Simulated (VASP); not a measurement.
Mg₂Sn in VASP 6.6.1, single-point calculation

INCAR

```
NBANDS = 16
ENCUT = 520
NELM = 84
ISIF = 2
LWAVE = .FALSE.
ISYM = 0
IBRION = -1
LASPH = .TRUE.
LCHARG = .FALSE.
PREC = Accurate
EDIFF = 1E-7
SIGMA = 0.02
ISMEAR = -1
NSW = 0
GGA = PE
LREAL = .FALSE.
```

KPOINTS

```
KPOINTS created by Atomic Simulation Environment
0
Gamma
4 4 4
0 0 0
```

POSCAR

```
Sn Mg
 1.0000000000000000
    -0.0968982723000000    3.3844350682000002    3.3844350682000002
     3.3844350682000002   -0.0968982723000000    3.3844350682000002
     3.3844350682000002    3.3844350682000002   -0.0968982723000000
 Sn  Mg
   1   2
Cartesian
 -0.0000000000000000 -0.0000000000000000 -0.0000000000000000
  1.6824047088464973  1.6824047088464973  1.6824047088464973
  4.9895671552535008  4.9895671552535008  4.9895671552535008
```

The recommended PBE PAW datasets give the neutral cell 18 valence electrons.

Command

```
mpirun -np 1 vasp_std
```

Problem. How does this run end, and what does it give?

Solution. It converged. Results: gap between bands v and c on the k mesh -0.44 eV (bands overlap: a metal); least direct gap on the k mesh 0.94 eV; pressure -0.9 GPa; largest force 0.03 eV/Å. Band v is the last that the valence electrons fill when counted band by band, and c is the next.

OSZICAR

```
N       E                     dE             d eps       ncg     rms          rms(c)
DAV:   1     0.952798178359E+02    0.95280E+02   -0.83451E+03  1168   0.114E+03
DAV:   2     0.164078054796E+00   -0.95116E+02   -0.92621E+02  1232   0.298E+02
DAV:   3    -0.735989946636E+01   -0.75240E+01   -0.74669E+01  1488   0.748E+01
DAV:   4    -0.755435579491E+01   -0.19446E+00   -0.19441E+00  1432   0.129E+01
DAV:   5    -0.756237701467E+01   -0.80212E-02   -0.80211E-02  1712   0.232E+00    0.326E+00
DAV:   6    -0.728836279617E+01    0.27401E+00   -0.26072E-01  1480   0.210E+00    0.173E+00
DAV:   7    -0.723350848605E+01    0.54854E-01   -0.16305E-01  1464   0.253E+00    0.558E-01
DAV:   8    -0.723570468986E+01   -0.21962E-02   -0.14877E-02  1472   0.145E+00    0.200E-01
DAV:   9    -0.723597072373E+01   -0.26603E-03   -0.76587E-04  1328   0.328E-01    0.578E-02
DAV:  10    -0.723606453866E+01   -0.93815E-04   -0.78090E-05  1496   0.587E-02    0.124E-02
DAV:  11    -0.723608061709E+01   -0.16078E-04   -0.15254E-05  1240   0.188E-02    0.458E-03
DAV:  12    -0.723608557111E+01   -0.49540E-05   -0.76899E-06  1232   0.150E-02    0.231E-03
DAV:  13    -0.723608555422E+01    0.16891E-07   -0.50689E-07  1472   0.354E-03
   1 F= -.72360856E+01 E0= -.72360526E+01  d E =-.658407E-04
```

These settings aren't sound, so the numbers aren't properties of the crystal.

On sound settings PBE gives a gap of -0.44 eV on its mesh and a pressure of -0.9 GPa for the intended cell.

Cost: the VASP run behind this (3 atoms in its input) took 32 s of wall time on one MPI rank of Intel Xeon Platinum 8488C. The host was shared with other jobs, which can slow a run.
